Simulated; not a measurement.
HgS

```xyz
4
Lattice="4.2395 0.0000 0.0000 -2.1198 3.6715 0.0000 0.0000 0.0000 6.9168" Properties=species:S:1:pos:R:3 pbc="T T T"
Hg    0.0000    2.4477   -0.0018
Hg    2.1198    1.2238    3.4566
S     0.0000    2.4477    2.6025
S     2.1198    1.2238    6.0609
```

Atoms are numbered in the order listed.

The structure comes from a relaxation in the same program, started in the wurtzite type, and has space group P6_3mc. Whether it is a known phase or the ground state wasn't checked.

No spin–orbit coupling, which matters for the heavy atoms here.

Levels of theory: DFT, PBE, all-electron LAPW, scalar-relativistic; DFT, PBE, PAW with the program's default frozen-core files, scalar-relativistic.

For LAPW: a Γ-centred 12×12×6 k mesh, Fermi–Dirac smearing of 0.05 eV, basis error target 1 meV/atom, no spin polarisation. PAW takes a cutoff of 420 eV at this cell. The runs share mesh, smearing and spin set-up. Values come from LAPW unless marked.

```json
{
 "Bader charges (from the PAW run)": "Hg1 +0.54, S3 -0.54 e",
 "Band gap": "none at this level of theory (metallic, semimetallic, or a small gap that the functional closes)",
 "Volume per atom": "181.6 bohr³",
 "Pressure at this cell": "-0.01 GPa"
}
```

Question: Predict this quantity. Löwdin charges (with 0.40 e of the cell spilling out of the atomic basis, so their sizes and signs hang on that basis).

Answer: Hg1 1.10, S3 -0.91 e.

Question: Give the computed value. Density of states at the Fermi level (0.2 eV bin).

Answer: 0.00 states/eV per cell.

Cost: of two timed runs behind this (inputs of 4 atoms), the shorter took 74 s of wall time and the longer 4.2 min, on one thread of Arm Neoverse V1. Launch command: `dft run input.yaml --threads 1 --pin off --max-ram 3072MiB --backend cpu --events-out ev --progress --plain --runs-dir out`. The hosts were shared with other jobs. The program was a development build.
